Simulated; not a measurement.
The calculation used DFT PBE, scalar-relativistic, plane waves, PAW. All cells share a 420 eV cutoff and Γ-centred k meshes spaced about 0.3 Å⁻¹ or finer (0.25 for metals, 2π included). No spin polarisation.

Relaxed structures of Ta3F2, with energies over the first row. Coordination counts F atoms around Ta (those within 1.25 times the shortest such distance or 1.15 times the sum of covalent radii, 1.27 where that leaves under three; a plus sign parts nearer from farther groups; the shortest distance is added where it exceeds 1.18 times the sum of covalent radii; a slash parts the counts of unlike sites).

```tsv
#	form	sites	V (Å³/atom)	coordination	ΔE (meV/atom)
1	I4/mmm	Ta 4e, 2a; F 4e	20.2	Ta 1/8 from 4.2 Å	0
2	Cm	Ta 2a, 2a, 2a; F 2a, 2a	17.5	Ta 3/4/4 from 4.0 Å	379
```

A further structure, relaxed alike:

```yaml
crystal:
  lattice:
    - [2.91917, 0.00000, 0.00000]
    - [-1.45958, 2.52807, 0.00000]
    - [0.00000, 0.00000, 11.15290]
  atoms:
    - { symbol: Ta, position: [0.66667, 0.33333, 0.77261] }
    - { symbol: Ta, position: [0.33333, 0.66667, 0.22739] }
    - { symbol: Ta, position: [0.00000, 0.00000, 0.00000] }
    - { symbol: F, position: [0.33333, 0.66667, 0.64235] }
    - { symbol: F, position: [0.66667, 0.33333, 0.35765] }
```

Q: Place it among the others.

A: It is the lowest, 33 meV/atom below row 1, with space group P-3m1 (No. 164) and 16.5 Å³/atom. Counting F atoms around Ta, this cell has Ta 3/6+6 from 4.3 Å and row 1 has Ta 1/8 from 4.2 Å. Around Ta on a site of symmetry 3m lie 3 F at 2.23 Å and 9 Ta at 2.92–3.05 Å; Ta on a site of symmetry -3m has 12 Ta at 2.92–3.05 Å; F is surrounded by 3 Ta at 2.23 Å.

These runs have no spin–orbit coupling, which can matter for Ta. In P-3m1, I4/mmm, Cm an odd number of electrons in the primitive cell allows no gap without spin; a larger cell or a magnetic state could open one. Trial moments fell under 0.15 μB along the way in P-3m1, I4/mmm and Cm; another start might hold them. The further cell has imaginary phonons (to 39i cm⁻¹), so it is a saddle point at this level. Other cells relaxed within their symmetry can be saddle points. Some structure types and database cells were kept out of the candidates from the start, so a known form may be missing.

Wall times, where recorded: PBE single point (6 runs, 5 atoms), 5.4 to 21 s each on one thread; PBE cell relaxation (3 runs, 5 atoms), 50 s to 1.8 min each on one thread; PBE phonon run, 4.5 min on 3 threads. They ran on Intel Xeon 6975P-C (Granite Rapids). Launch command of the longest: `dft run input.yaml --threads 3 --pin off --max-ram 7680MiB --backend cpu --events-out ev --progress --plain --runs-dir out`. The times give a sense of scale, and aren't a controlled comparison. The hosts were shared, so the times are rough. The program was a development build.
